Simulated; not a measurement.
A relaxation of cell and atoms of AlGa3N4 as one 8-atom ordering (I-42m) on the zincblende lattice with the program, at the level PBE. It starts from a guessed cell.

```yaml
crystal:
  lattice:
    - [-2.0926637857, 2.0926637857, 4.1853275714]
    - [2.0926637857, -2.0926637857, 4.1853275714]
    - [2.0926637857, 2.0926637857, -4.1853275714]
  atoms:
    - { symbol: Al, position: [0.0, 0.0, 0.0] }
    - { symbol: "N", position: [0.375, 0.375, 0.5] }
    - { symbol: Ga, position: [0.75, 0.25, 0.5] }
    - { symbol: "N", position: [0.125, 0.625, 0.0] }
    - { symbol: Ga, position: [0.5, 0.5, 0.0] }
    - { symbol: "N", position: [0.875, 0.875, 0.5] }
    - { symbol: Ga, position: [0.25, 0.75, 0.5] }
    - { symbol: "N", position: [0.625, 0.125, 0.0] }
kpoints:
  mp_grid: { grid: [8, 8, 8] }
hamiltonian:
  xc: pbe
scf:
  occupations: { method: fermi_dirac, width: 0.02 }
relax:
  f_tol: 0.005
  cell: {}
output:
  write_density: true
  write_potential: true
  elf: true
  volumetric_format: npy
```

The trajectory has 12 recorded frames, each with positions in Å and forces in eV/Å. Some frames, the last among them, repeat a geometry solved again on a basis re-selected at its cell; pressure is positive in compression.

Step 1: energy 0.0 meV/atom from step 1, largest force component 0.953 eV/Å, pressure +65.09 GPa
```xyz
8
Lattice="-2.0927 2.0927 4.1853 2.0927 -2.0927 4.1853 2.0927 2.0927 -4.1853" Properties=species:S:1:pos:R:3:forces:R:3 pbc="T T T"
Al    0.0000    0.0000    0.0000    0.0000    0.0000    0.0000
N     1.0463    1.0463    1.0463   -0.9533   -0.9533   -0.9518
Ga    0.0000    2.0927    2.0927    0.0000    0.0000    0.0000
N     1.0463   -1.0463    3.1390    0.9533   -0.9533    0.9518
Ga    0.0000    0.0000    4.1853    0.0000    0.0000    0.0000
N     1.0463    1.0463    5.2317    0.9533    0.9533   -0.9518
Ga    2.0927    0.0000    2.0927    0.0000    0.0000    0.0000
N    -1.0463    1.0463    3.1390   -0.9533    0.9533    0.9518
```

Step 2: energy -302.2 meV/atom from step 1, largest force component 0.365 eV/Å, pressure +24.94 GPa
```xyz
8
Lattice="-2.1719 2.1719 4.3437 2.1719 -2.1719 4.3437 2.1719 2.1719 -4.3437" Properties=species:S:1:pos:R:3:forces:R:3 pbc="T T T"
Al    0.0000    0.0000    0.0000    0.0000    0.0000    0.0000
N     1.0710    1.0710    1.0724   -0.3651   -0.3651   -0.3553
Ga    0.0000    2.1719    2.1719    0.0000    0.0000    0.0000
N     1.1009   -1.1009    3.2713    0.3651   -0.3651    0.3553
Ga    0.0000    0.0000    4.3437    0.0000    0.0000    0.0000
N     1.1009    1.1009    5.4162    0.3651    0.3651   -0.3553
Ga    2.1719    0.0000    2.1719    0.0000    0.0000    0.0000
N    -1.1009    1.1009    3.2713   -0.3651    0.3651    0.3553
```

Step 3: energy -376.5 meV/atom from step 1, largest force component 0.085 eV/Å, pressure +5.45 GPa
```xyz
8
Lattice="-2.2277 2.2277 4.4542 2.2277 -2.2277 4.4542 2.2277 2.2277 -4.4542" Properties=species:S:1:pos:R:3:forces:R:3 pbc="T T T"
Al    0.0000    0.0000    0.0000    0.0000    0.0000    0.0000
N     1.0883    1.0883    1.0908   -0.0846   -0.0846   -0.0724
Ga    0.0000    2.2277    2.2271    0.0000    0.0000    0.0000
N     1.1394   -1.1394    3.3634    0.0846   -0.0846    0.0724
Ga    0.0000    0.0000    4.4542    0.0000    0.0000    0.0000
N     1.1394    1.1394    5.5450    0.0846    0.0846   -0.0724
Ga    2.2277    0.0000    2.2271    0.0000    0.0000    0.0000
N    -1.1394    1.1394    3.3634   -0.0846    0.0846    0.0724
```

Step 4: energy -380.2 meV/atom from step 1, largest force component 0.011 eV/Å, pressure -1.28 GPa
```xyz
8
Lattice="-2.2525 2.2525 4.4980 2.2525 -2.2525 4.4980 2.2525 2.2525 -4.4980" Properties=species:S:1:pos:R:3:forces:R:3 pbc="T T T"
Al    0.0000    0.0000    0.0000    0.0000    0.0000    0.0000
N     1.0960    1.0960    1.0985    0.0110    0.0110    0.0066
Ga    0.0000    2.2525    2.2490    0.0000    0.0000    0.0000
N     1.1566   -1.1566    3.3995   -0.0110    0.0110   -0.0066
Ga    0.0000    0.0000    4.4980    0.0000    0.0000    0.0000
N     1.1566    1.1566    5.5965   -0.0110   -0.0110    0.0066
Ga    2.2525    0.0000    2.2490    0.0000    0.0000    0.0000
N    -1.1566    1.1566    3.3995    0.0110   -0.0110   -0.0066
```

Task: How does the relaxation go on, and where does it end?

Result:
Step 5: energy -380.7 meV/atom from step 1, largest force component 0.032 eV/Å, pressure +0.07 GPa
```xyz
8
Lattice="-2.2457 2.2457 4.4951 2.2457 -2.2457 4.4951 2.2457 2.2457 -4.4951" Properties=species:S:1:pos:R:3:forces:R:3 pbc="T T T"
Al    0.0000    0.0000    0.0000    0.0000    0.0000    0.0000
N     1.0917    1.0917    1.0977    0.0315    0.0315    0.0123
Ga    0.0000    2.2457    2.2476    0.0000    0.0000    0.0000
N     1.1541   -1.1541    3.3974   -0.0315    0.0315   -0.0123
Ga    0.0000    0.0000    4.4951    0.0000    0.0000    0.0000
N     1.1541    1.1541    5.5928   -0.0315   -0.0315    0.0123
Ga    2.2457    0.0000    2.2476    0.0000    0.0000    0.0000
N    -1.1541    1.1541    3.3974    0.0315   -0.0315   -0.0123
```

Step 6: energy -380.7 meV/atom from step 1, largest force component 0.009 eV/Å, pressure -0.02 GPa
```xyz
8
Lattice="-2.2469 2.2469 4.4923 2.2469 -2.2469 4.4923 2.2469 2.2469 -4.4923" Properties=species:S:1:pos:R:3:forces:R:3 pbc="T T T"
Al    0.0000    0.0000    0.0000    0.0000    0.0000    0.0000
N     1.0934    1.0934    1.0973    0.0086    0.0086    0.0013
Ga    0.0000    2.2469    2.2461    0.0000    0.0000    0.0000
N     1.1536   -1.1536    3.3949   -0.0086    0.0086   -0.0013
Ga    0.0000    0.0000    4.4923    0.0000    0.0000    0.0000
N     1.1536    1.1536    5.5896   -0.0086   -0.0086    0.0013
Ga    2.2469    0.0000    2.2461    0.0000    0.0000    0.0000
N    -1.1536    1.1536    3.3949    0.0086   -0.0086   -0.0013
```

Step 7: energy -380.7 meV/atom from step 1, largest force component 0.000 eV/Å, pressure 0.00 GPa
```xyz
8
Lattice="-2.2469 2.2469 4.4921 2.2469 -2.2469 4.4921 2.2469 2.2469 -4.4921" Properties=species:S:1:pos:R:3:forces:R:3 pbc="T T T"
Al    0.0000    0.0000    0.0000    0.0000    0.0000    0.0000
N     1.0937    1.0937    1.0973    0.0002    0.0002    0.0002
Ga    0.0000    2.2469    2.2460    0.0000    0.0000    0.0000
N     1.1531   -1.1531    3.3948   -0.0002    0.0002   -0.0002
Ga    0.0000    0.0000    4.4921    0.0000    0.0000    0.0000
N     1.1531    1.1531    5.5894   -0.0002   -0.0002    0.0002
Ga    2.2469    0.0000    2.2460    0.0000    0.0000    0.0000
N    -1.1531    1.1531    3.3948    0.0002   -0.0002   -0.0002
```

Step 8: energy -400.5 meV/atom from step 1, largest force component 0.002 eV/Å, pressure +2.20 GPa
```xyz
8
Lattice="-2.2469 2.2469 4.4921 2.2469 -2.2469 4.4921 2.2469 2.2469 -4.4921" Properties=species:S:1:pos:R:3:forces:R:3 pbc="T T T"
Al    0.0000    0.0000    0.0000    0.0000    0.0000    0.0000
N     1.0937    1.0937    1.0973    0.0014    0.0014    0.0017
Ga    0.0000    2.2469    2.2460    0.0000    0.0000    0.0000
N     1.1531   -1.1531    3.3948   -0.0014    0.0014   -0.0017
Ga    0.0000    0.0000    4.4921    0.0000    0.0000    0.0000
N     1.1531    1.1531    5.5894   -0.0014   -0.0014    0.0017
Ga    2.2469    0.0000    2.2460    0.0000    0.0000    0.0000
N    -1.1531    1.1531    3.3948    0.0014   -0.0014   -0.0017
```

Step 9: energy -401.0 meV/atom from step 1, largest force component 0.002 eV/Å, pressure +0.21 GPa
```xyz
8
Lattice="-2.2550 2.2550 4.5083 2.2550 -2.2550 4.5083 2.2550 2.2550 -4.5083" Properties=species:S:1:pos:R:3:forces:R:3 pbc="T T T"
Al    0.0000    0.0000    0.0000    0.0000    0.0000    0.0000
N     1.0978    1.0978    1.1014   -0.0006   -0.0006   -0.0016
Ga    0.0000    2.2550    2.2542    0.0000    0.0000    0.0000
N     1.1573   -1.1573    3.4069    0.0006   -0.0006    0.0016
Ga    0.0000    0.0000    4.5083    0.0000    0.0000    0.0000
N     1.1573    1.1573    5.6097    0.0006    0.0006   -0.0016
Ga    2.2550    0.0000    2.2542    0.0000    0.0000    0.0000
N    -1.1573    1.1573    3.4069   -0.0006    0.0006    0.0016
```

Step 10: energy -401.0 meV/atom from step 1, largest force component 0.011 eV/Å, pressure 0.00 GPa
```xyz
8
Lattice="-2.2558 2.2558 4.5103 2.2558 -2.2558 4.5103 2.2558 2.2558 -4.5103" Properties=species:S:1:pos:R:3:forces:R:3 pbc="T T T"
Al    0.0000    0.0000    0.0000    0.0000    0.0000    0.0000
N     1.0979    1.0979    1.1014    0.0048    0.0048    0.0109
Ga    0.0000    2.2558    2.2552    0.0000    0.0000    0.0000
N     1.1579   -1.1579    3.4090   -0.0048    0.0048   -0.0109
Ga    0.0000    0.0000    4.5103    0.0000    0.0000    0.0000
N     1.1579    1.1579    5.6117   -0.0048   -0.0048    0.0109
Ga    2.2558    0.0000    2.2552    0.0000    0.0000    0.0000
N    -1.1579    1.1579    3.4090    0.0048   -0.0048   -0.0109
```

Step 11: energy -401.0 meV/atom from step 1, largest force component 0.001 eV/Å, pressure 0.00 GPa
```xyz
8
Lattice="-2.2559 2.2559 4.5100 2.2559 -2.2559 4.5100 2.2559 2.2559 -4.5100" Properties=species:S:1:pos:R:3:forces:R:3 pbc="T T T"
Al    0.0000    0.0000    0.0000    0.0000    0.0000    0.0000
N     1.0982    1.0982    1.1017    0.0001    0.0001    0.0008
Ga    0.0000    2.2559    2.2550    0.0000    0.0000    0.0000
N     1.1578   -1.1578    3.4083   -0.0001    0.0001   -0.0008
Ga    0.0000    0.0000    4.5100    0.0000    0.0000    0.0000
N     1.1578    1.1578    5.6117   -0.0001   -0.0001    0.0008
Ga    2.2559    0.0000    2.2550    0.0000    0.0000    0.0000
N    -1.1578    1.1578    3.4083    0.0001   -0.0001   -0.0008
```

Step 12: energy -401.5 meV/atom from step 1, largest force component 0.001 eV/Å, pressure +0.01 GPa
```xyz
8
Lattice="-2.2559 2.2559 4.5100 2.2559 -2.2559 4.5100 2.2559 2.2559 -4.5100" Properties=species:S:1:pos:R:3:forces:R:3 pbc="T T T"
Al    0.0000    0.0000    0.0000    0.0000    0.0000    0.0000
N     1.0982    1.0982    1.1017    0.0001    0.0001    0.0009
Ga    0.0000    2.2559    2.2550    0.0000    0.0000    0.0000
N     1.1578   -1.1578    3.4083   -0.0001    0.0001   -0.0009
Ga    0.0000    0.0000    4.5100    0.0000    0.0000    0.0000
N     1.1578    1.1578    5.6117   -0.0001   -0.0001    0.0009
Ga    2.2559    0.0000    2.2550    0.0000    0.0000    0.0000
N    -1.1578    1.1578    3.4083    0.0001   -0.0001   -0.0009
```

The walk took 10 steps, besides SCFs solved again on a fresh basis, and changed the volume by +25.2 %. The last SCF, on a fresh basis, lies 401 meV an atom below the first. Final cell: the symmetry is I-42m (No. 121, tetragonal); conventional cell a = 4.512 Å, c = 9.020 Å, 11.48 Å³ an atom. Al has 4 N at 1.90 Å; N has 1 Al at 1.90 Å and 3 Ga at 1.97 Å; Ga has 4 N at 1.97 Å.

Run as `dft run input.yaml --threads 4 --pin off --max-ram 6451MiB --backend cpu --events-out ev --progress --plain --runs-dir out`. Wall time 21 s on 4 threads of AMD EPYC 9R45 96-Core Processor (Zen 5) (shared host), load about 0.5 per core; peak host memory 0.59 GiB.

(Calculated; spin-unpolarised; the phase may be known or hypothetical.)
